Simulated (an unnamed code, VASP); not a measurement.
# SnF (F-SnSn-F chair, 2 layers, AB) in two plane-wave programs

Aim: how closely do two programs agree when they are given the same cell, functional and k mesh? The structure shown is the start of the unnamed-code relaxation below; VASP solves that cell, so the two are compared at the walk's first step.

Main program and level: unnamed code; plane waves, with VASP 6.6.1 beside it; PBE with D3(BJ).

## 1. Starting point

The cell holds 8 atoms: 4 F and 4 Sn. Cell: a = 4.587 Å, b = 4.587 Å, c = 55.793 Å, α = 90.0°, β = 90.0°, γ = 120.0°. Vacuum lies along c.

## 2. The unnamed code: relaxation, PBE with D3(BJ)

The unnamed code runs on its default PAW (the set named soft_2) files.

The two programs are compared at the cell with which this relaxation starts, whose forces are those of its first step.

File input.yaml:

```yaml
crystal:
  lattice:
    - [4.587, 0.0, 0.0]
    - [-2.2935, 3.9724585272, 0.0]
    - [0.0, 0.0, 55.7933333359]
  atoms:
    - { symbol: F, position: [0.6666666667, 0.3333333333, 0.3889353567] }
    - { symbol: Sn, position: [0.6666666667, 0.3333333333, 0.4240650018] }
    - { symbol: Sn, position: [0.3333333333, 0.6666666667, 0.4406739157] }
    - { symbol: F, position: [0.3333333333, 0.6666666667, 0.4758035608] }
    - { symbol: F, position: [0.0, 0.0, 0.5241964392] }
    - { symbol: Sn, position: [0.0, 0.0, 0.5593260843] }
    - { symbol: Sn, position: [0.6666666667, 0.3333333333, 0.5759349982] }
    - { symbol: F, position: [0.6666666667, 0.3333333333, 0.6110646433] }
  periodic: [true, true, false]
kpoints:
  mp_grid: { grid: [7, 7, 1] }
hamiltonian:
  xc: pbe
  dispersion: d3bj
scf:
  occupations: { method: fermi_dirac, width: 0.05 }
  convergence: { dr2_threshold: 1.0e-09 }
relax:
  f_tol: 0.015
  max_steps: 90
  cell: {}
output:
  write_potential: true
  write_density: true
  volumetric_format: npy
```

Launch:

```sh
$ dft run input.yaml --threads 4 --pin off --max-ram 12288MiB --backend cpu --events-out ev --progress --plain --runs-dir out
```

Numbers of over 12 decimals in the logs are rounded to 6 here.

The program printed:

```text
Warning: relax.cell: scf.convergence.dr2_threshold = 1e-9 eV is looser than the 1.59533721962e-10 eV advised for a relaxation that steers and ends on the stress (1e-10 eV for each atom of the cell: 8, times the square of relax.cell.stress_2d_tol = 0.05 N/m over 22.4 Å (the atoms' height at the walk's start and 5 Å past either face), 2.233e-2 GPa, over a crystal's default 0.05). What an SCF threshold leaves in a stress goes as its square root, and in the free energy as the threshold itself, and one threshold admits the most on a small cell: [figures from the program's tests cut] Set scf.convergence.dr2_threshold to 1.59533721962e-10 eV or tighter. [rest of the remark cut]
Engine: dft, aarch64-unknown-linux-gnu
Pseudopotentials: kind: paw
Pseudopotential: F, paw, valence charge 7, recommended cutoff 420 eV (normal), F.paw
Pseudopotential: Sn, paw, valence charge 14, recommended cutoff 420 eV (normal), Sn.paw
Functional definition: PBE
  parameter kappa = 0.804
  parameter beta = 0.066725
  exchange = pbe_x(kappa = kappa, mu = beta*pi^2/3)
  correlation = pbe_c(beta = beta)
Crystal: 8 atoms, lattice volume = 1016.648 Å³
Basis set: ecut = 420 eV, 20029 PW (Γ), exchange–correlation on 64×64×750 points (8 copies of the dense FFT grid, shifted against one another)
Bands: 51, of which v1, the nominal top of the filled ones, is band 42 counted from 1 (41 counted from 0)
Symmetry: 12 space group operations
Space group: P-3m1 (ITA 164), of the structure as read, at distance tolerance 1.0e-4 Å
k-points: 8 of 49
Non-local potential: F, projectors of the file, l = 0: 2, l = 1: 2, l = 2: 1
Non-local potential: Sn, projectors of the file, l = 0: 2, l = 1: 2, l = 2: 2, l = 3: 2
PAW form: soft (Blöchl's): semilocal exchange-correlation on the pseudo side does not see the compensation charge
PAW one-centre angular grid: F, 110 points (default); XC on 64 Gauss nodes
PAW one-centre angular grid: Sn, 590 points (default); XC on 64 Gauss nodes
Initial density: superposition of atomic densities (neutral atoms: chi_scale 0, normalization atom), corrected by the library's trained network
Initial wavefunctions: pseudopotential atomic-orbital guess
Functional: x = pbe(κ = 0.804, μ = 0.219515), c = pbe(β = 0.066725)
SCF iter   1: F=—  HF=-27330.074868 eV  |F-HF|=—  |Δ(HF+E_count)|=         —  Δρ=3.04e-3  dr2=1.85e-1  ethr=1.77e-3  ⟨swp⟩=16.6  Hψ=2532  notcnv=0  defer=3
preconditioner: auto → LDOS  [insulator: Δε(μ)=0.224 eV  Ē_g=7.818 eV  σ=0.050 eV  W_gap=0.79  n_scr=120 (ndim 8)  ℏωp=7.0 eV  f_vac=0.781  D(μ)=0.34/eV (n_scr^D=4)  ε∞_Penn≈1.8  β→1.0]
SCF iter   2: F=—  HF=-27330.105994 eV  |F-HF|=—  |Δ(HF+E_count)|=   3.11e-2  Δρ=5.74e-3  dr2=3.50e-1  ethr=2.20e-4  ⟨swp⟩=4.1  Hψ=1078  notcnv=0  defer=24
SCF iter   3: F=—  HF=-27330.022239 eV  |F-HF|=—  |Δ(HF+E_count)|=   8.38e-2  Δρ=5.40e-4  dr2=1.91e-3  ethr=2.20e-4  ⟨swp⟩=3.6  Hψ=964  notcnv=0  defer=24
SCF iter   4: F=—  HF=-27330.021354 eV  |F-HF|=—  |Δ(HF+E_count)|=   8.84e-4  Δρ=1.75e-4  dr2=2.89e-4  ethr=2.28e-6  ⟨swp⟩=3.5  Hψ=970  notcnv=0  defer=24
SCF iter   5: F=—  HF=-27330.021357 eV  |F-HF|=—  |Δ(HF+E_count)|=   2.34e-6  Δρ=6.74e-5  dr2=5.39e-5  ethr=3.45e-7  ⟨swp⟩=2.9  Hψ=806  notcnv=0  defer=24
SCF iter   6: F=—  HF=-27330.021318 eV  |F-HF|=—  |Δ(HF+E_count)|=   3.83e-5  Δρ=1.98e-5  dr2=4.80e-6  ethr=6.42e-8  ⟨swp⟩=3.0  Hψ=835  notcnv=0  defer=24
SCF iter   7: F=—  HF=-27330.021394 eV  |F-HF|=—  |Δ(HF+E_count)|=   7.51e-5  Δρ=5.96e-6  dr2=2.30e-7  ethr=5.72e-9  ⟨swp⟩=3.1  Hψ=772  notcnv=0  defer=24
SCF iter   8: F=—  HF=-27330.021394 eV  |F-HF|=—  |Δ(HF+E_count)|=   7.79e-7  Δρ=2.47e-6  dr2=4.41e-8  ethr=2.74e-10  ⟨swp⟩=3.4  Hψ=888  notcnv=0  defer=24
SCF iter   9: F=—  HF=-27330.021394 eV  |F-HF|=—  |Δ(HF+E_count)|=   5.22e-8  Δρ=8.52e-7  dr2=5.82e-9  ethr=5.24e-11  ⟨swp⟩=3.4  Hψ=856  notcnv=0  defer=24
SCF iter  10: F=-27330.021394 eV  HF=-27330.021394 eV  |F-HF|=1.25e-9  |Δ(HF+E_count)|=   1.13e-9  Δρ=2.15e-7  dr2=2.42e-10  ethr=1.19e-12  ⟨swp⟩=12.4  Hψ=3170  notcnv=0
SCF 1 converged in 10 iterations: F = -27330.021394 eV  dr2 = 2.42e-10
  greatest PAW one-centre occupation: 0.992 electrons in one spin orbital (limit 2), on the Sn atom at site 5 (counted from 0), in its partial waves of l = 2
[...]
SCF iter   2: F=—  HF=-27331.571527 eV  |F-HF|=—  |Δ(HF+E_count)|=   5.32e-5  Δρ=1.34e-5  dr2=1.43e-6  ethr=5.52e-10  ⟨swp⟩=5.0  Hψ=1370  notcnv=0
SCF iter   3: F=—  HF=-27331.571527 eV  |F-HF|=—  |Δ(HF+E_count)|=   2.05e-7  Δρ=3.35e-6  dr2=6.02e-8  ethr=5.52e-10  ⟨swp⟩=2.8  Hψ=761  notcnv=0
SCF iter   4: F=—  HF=-27331.571526 eV  |F-HF|=—  |Δ(HF+E_count)|=   3.63e-7  Δρ=1.38e-6  dr2=9.50e-9  ethr=7.16e-11  ⟨swp⟩=3.0  Hψ=824  notcnv=0
SCF iter   5: F=—  HF=-27331.571527 eV  |F-HF|=—  |Δ(HF+E_count)|=   4.94e-7  Δρ=4.88e-7  dr2=2.20e-9  ethr=1.13e-11  ⟨swp⟩=3.0  Hψ=851  notcnv=0
SCF iter   6: F=-27331.571527 eV  HF=-27331.571527 eV  |F-HF|=9.69e-9  |Δ(HF+E_count)|=   2.81e-8  Δρ=5.79e-8  dr2=3.52e-11  ethr=1.19e-12  ⟨swp⟩=31.1  Hψ=3694  notcnv=0
SCF 23 converged in 6 iterations: F = -27331.571527 eV  dr2 = 3.52e-11
relax step  23: F+E_penalty+E_count = -27331.57152693 eV  Δ(F+E_penalty+E_count) = -1.361e-3 eV  max|allowed force component| = 7.738e-3 eV/Å  Δτ_max = 0.0000 Å  P = +0.009 N/m  Ω = 1199.636 Å³  fix = [c, alpha, beta]  reactions: c +0.000 N/m  stress off target by 9.34e-3 N/m on what of the cell is left free  SCF on the basis re-selected at this cell (its energy is not comparable with the rows above)  (6 SCF iters)
basis re-selected at this cell: Δ(F+E_penalty+E_count) = -1.361e-3 eV, ΔP = +0.005 N/m vs the last step (what re-selecting the basis moved, of the pressure what is left beyond the Pulay correction that the steps carried, after the strain that the cell walked since its last selection, with what the two solves' SCF thresholds leave and, on support functions, any second-order correction that the steps lacked; it is no m [...]
WARN: The output density's exchange-correlation potential varies sharply where the density is thin. Do not read a vacuum level from v_tot or v_xc, or from such a field of the output density. On a cell that repeats whose density bears no net charge and no dipole along the vacuum's axis use v_es (v_loc + v_h of the components); under efield.dipole_correction with no amplitude use v_es + v_field, which holds any externa [...]
SCF converged after 6 iterations
Free energy (F): -27331.571527 eV
Harris-Foulkes:  -27331.571527 eV  (|F-HF|=9.69e-9)
Internal energy: -27331.563574 eV  (E = F + TS)
E sigma→0 (E₀):  -27331.567550 eV
Entropy (-TS):   -0.007953 eV (-0.994 meV/atom)
Fermi energy:    -6.927565 eV
--- Per-component energies (eV) ---
  E_band       = -1760.188643
  E_kinetic    = 1567.696225
  E_local      = -340941.656963  (includes V_loc(G=0)·N_el)
  E_nonlocal   = 165.438899
  E_hartree    = 169963.459311
  E_xc         = -1844.817507
  E_vxc        = -787.122311  (∫ρ·V_xc dr)
  E_paw        = -17351.123662  (= ΣΔE_a)
  E_vpaw       = -1691.470505  (= ΣTr[D̂ρ^β])
  E_aug_tail   = 0.008184  (compensation charges beyond the density's cutoff)
  E_ewald      = 161110.450970
  E_disp       = -1.019030  (pairwise vdW)
  E_smearing   = -0.007953  (= −TS)
  E_closure    = 0.000000  (closes the sum)
  Σ components = -27331.571527   (vs F -27331.571527, Δ=0.00e0)
--- Forces (eV/Å), atoms counted from 1 ---
  atom   1  F      0.00000000    -0.00000000    -0.00551186
  atom   2  Sn     0.00000000     0.00000000    -0.00615076
  atom   3  Sn     0.00000000     0.00000000     0.00773833
  atom   4  F      0.00000000    -0.00000000     0.00588139
  atom   5  F      0.00000000     0.00000000    -0.00588139
  atom   6  Sn     0.00000000    -0.00000000    -0.00773833
  atom   7  Sn     0.00000000    -0.00000000     0.00615076
  atom   8  F     -0.00000000    -0.00000000     0.00551186
  max |Σ_I F_I| component: 2.02e-17 eV/Å
--- 2D stress c σ (N/m, compression-positive) ---
        0.009340      -0.000000       0.000000
       -0.000000       0.009340      -0.000000
        0.000000      -0.000000       0.000000
  P = ½ c Tr σ = 0.0093 N/m
--- Band table (eV; the first three rows and the last of 8) ---
  k-point 0: bands = [... 38 lower, -8.0384, -7.6182, -7.0754, -7.0754, -6.9040, -6.9040, -5.6529, -4.4675, ... 5 higher]
  k-point 1: bands = [... 38 lower, -8.8791, -8.6789, -7.2743, -7.0323, -6.2179, -5.8564, -5.3503, -4.3775, ... 5 higher]
  k-point 2: bands = [... 38 lower, -9.6088, -9.5854, -7.6145, -7.2738, -5.5644, -5.3196, -4.8187, -3.9247, ... 5 higher]
  k-point 7: bands = [... 38 lower, -10.0044, -10.0006, -8.2433, -8.1756, -4.1881, -3.4632, -3.4113, -3.3414, ... 5 higher]
  the weakly bound empty levels are not read free of the cell's end (no_gap_told)
--- Relaxed structure (20 steps of the walk, 19 accepted, 3 SCFs on fresh bases) ---
  F+E_penalty+E_count = -27331.57152693 eV   max|allowed force component| = 7.738e-3 eV/Å   (the final SCF, on the basis selected at the relaxed cell)
  cell:  # Å, volume = 1199.6360 Å³
    - [4.982741, 0, 0]
    - [-2.491370, 4.315180, 0]
    - [0, 0, 55.7933333359]
  atoms:
    - { symbol: F, position: [0.666667, 0.333333, 0.425776] }
    - { symbol: Sn, position: [0.666667, 0.333333, 0.460987] }
    - { symbol: Sn, position: [0.333333, 0.666667, 0.469948] }
    - { symbol: F, position: [0.333333, 0.666667, 0.506554] }
    - { symbol: F, position: [2.3129646340972153e-18, 1.3877787809430047e-17, 0.493446] }
    - { symbol: Sn, position: [2.3129646340972137e-18, 1.387778780943004e-17, 0.530052] }
    - { symbol: Sn, position: [0.666667, 0.333333, 0.539013] }
    - { symbol: F, position: [0.666667, 0.333333, 0.574224] }
```

Elapsed: 3.6 min, on 4 threads of Arm Neoverse V1, shared host; peak memory 2 GiB.

[end of part 1 of 2]

[Lines on the potential files, build, host, timing and source positions are cut from VASP's logs without a mark.]

[Logs are printed without paths, hosts, clocks, repeated set-up lines and the standing remarks that a program may print on its own settings, such as how far it seeks lower states.]

[Hosts, paths, dates, database ids (printed as entryN), source tags and the programs' standing remarks are cut or masked in the printed files.]

[VASP runs that did not converge can be left out without a line of their own.]
